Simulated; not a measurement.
Level of theory: DFT PBE, scalar-relativistic, plane waves, PAW. Settings: cutoff 420 eV, Γ-centred meshes spaced at most about 0.3 Å⁻¹, and about 0.25 Å⁻¹ or finer for metals (2π included), Gaussian smearing. Cells run with spin keep no moment; the others have no spin polarisation.

Each guess is relaxed in cell and atoms at zero pressure, on a coarse mesh first where it starts far from rest and then on a converged one. The steps can't lower the symmetry of the start, but it can rise. Energies are static (0 K, no zero-point motion).

Two unrelaxed guesses for B₂Ru₃:

Guess 1.

```yaml
crystal:
  lattice:
    - [3.02162, 0.00000, 0.00000]
    - [0.00000, 3.02162, 0.00000]
    - [0.00000, 0.00000, 6.55119]
  atoms:
    - { symbol: B, position: [0.00000, 0.50000, 0.82174] }
    - { symbol: B, position: [0.50000, 0.00000, 0.82174] }
    - { symbol: Ru, position: [0.00000, 0.50000, 0.36259] }
    - { symbol: Ru, position: [0.50000, 0.00000, 0.36259] }
    - { symbol: Ru, position: [0.00000, 0.00000, 0.53690] }
```

Guess 2.

```yaml
crystal:
  lattice:
    - [3.80027, 0.00000, 0.00000]
    - [0.00000, 3.80027, 0.00000]
    - [0.00000, 0.00000, 3.74234]
  atoms:
    - { symbol: B, position: [0.50000, 0.50000, 0.25308] }
    - { symbol: B, position: [0.50000, 0.50000, 0.74692] }
    - { symbol: Ru, position: [0.00000, 0.00000, 0.00000] }
    - { symbol: Ru, position: [0.00000, 0.50000, 0.00000] }
    - { symbol: Ru, position: [0.50000, 0.00000, 0.00000] }
```

Task: Do they relax into the same structure? If not, which is lower?

Result: No. Guess 1 ends lower, by 0.39 eV/atom. Guess 1: P4mm at 12.0 Å³/atom → P4/mmm at 13.3 Å³/atom; Guess 2: P4/mmm at 10.8 Å³/atom → P4/mmm at 13.3 Å³/atom. Counting B atoms around Ru (those within 1.25 times the shortest such distance or 1.15 times the sum of covalent radii, 1.27 where that leaves under three; a plus sign parts nearer from farther groups; the shortest distance is added where it exceeds 1.18 times the sum of covalent radii; a slash parts the counts of unlike sites), the end of guess 1 has Ru 2/4 and the end of guess 2 has Ru 4/8+8 from 3.4 Å. The end of guess 2 holds B–B chains (shortest 1.52 Å); in the end of guess 1 the shortest B–B distance is 2.85 Å. End of guess 1. Conventional cell: a = 4.027 Å, c = 4.109 Å. B has 4 Ru at 2.01–2.05 Å; Ru on a site of symmetry mmm has 2 B at 2.05 Å; around Ru on a site of symmetry 4/mmm lie 4 B at 2.01 Å. End of guess 2. Conventional cell: a = 4.670 Å, c = 3.054 Å. Around B lie 2 B at 1.52–1.53 Å and 4 Ru at 2.46 Å; Ru on a site of symmetry 4/mmm has 4 Ru at 2.33 Å; Ru on a site of symmetry mmm has 2 Ru at 2.33 Å and 4 B at 2.46 Å.

Ends held by symmetry can be saddle points. Neither end is the lowest form computed: that has space group P6_3/mmc (No. 194) and lies 0.83 eV/atom below the better end. Even the lowest of the cells shown lies +0.60 eV/atom against the elements. Some structure types and database cells were kept out of the candidates from the start, so a known form may be missing.
